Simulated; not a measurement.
Method: DFT PBE, scalar-relativistic, plane waves, PAW. All cells share a 420 eV cutoff and Γ-centred k meshes spaced at most about 0.3 Å⁻¹ (about 0.25 or finer for metals, 2π included). No spin polarisation.

Each guess is relaxed in cell and atoms at zero pressure, on a coarse mesh first where it starts far from rest and then on a converged one. The steps can't lower the symmetry of the start, but it can rise. Energies are static (0 K, no zero-point motion).

Two unrelaxed guesses for Li₄Si:

A.

```yaml
crystal:
  lattice:
    - [-2.55641, 2.55641, 2.55641]
    - [2.55641, -2.55641, 2.55641]
    - [2.55641, 2.55641, -2.55641]
  atoms:
    - { symbol: Li, position: [0.50000, 0.50000, 0.50000] }
    - { symbol: Li, position: [0.00000, 0.00000, 0.50000] }
    - { symbol: Li, position: [0.00000, 0.50000, 0.00000] }
    - { symbol: Li, position: [0.50000, 0.00000, 0.00000] }
    - { symbol: Si, position: [0.00000, 0.00000, 0.00000] }
```

B.

```yaml
crystal:
  lattice:
    - [4.10007, 0.00000, 0.00000]
    - [0.00000, 4.10007, 0.00000]
    - [0.00000, 0.00000, 4.10007]
  atoms:
    - { symbol: Li, position: [0.00000, 0.50000, 0.50000] }
    - { symbol: Li, position: [0.50000, 0.00000, 0.50000] }
    - { symbol: Li, position: [0.50000, 0.50000, 0.00000] }
    - { symbol: Li, position: [0.00000, 0.00000, 0.00000] }
    - { symbol: Si, position: [0.50000, 0.50000, 0.50000] }
```

Question: Which guess leads to the lower structure, and by how much?

Answer: A ends lower, by 143 meV/atom. A: Im-3m at 13.4 Å³/atom → Im-3m at 20.8 Å³/atom; B: Pm-3m at 13.8 Å³/atom → Pm-3m at 22.6 Å³/atom. Counting Li atoms around Si (those within 1.25 times the shortest such distance or 1.15 times the sum of covalent radii), the end of A has Si 8 and the end of B has Si 6. End of A. Conventional cell: a = 5.927 Å. Li has 2 Si at 2.57 Å and 6 Li at 2.96 Å; Si is surrounded by 8 Li at 2.57 Å. End of B. Conventional cell: a = 4.835 Å. Around Li on a site of symmetry 4/mmm lie 2 Si at 2.42 Å and 12 Li at 3.42 Å; around Li on a site of symmetry m-3m lie 12 Li at 3.42 Å; Si has 6 Li at 2.42 Å.

Ends held by symmetry can be saddle points. Neither end is the lowest form computed: that has space group I4/m (No. 87) and lies 115 meV/atom below the better end. Some types were kept out of the candidates beforehand, so the set may lack a known form.
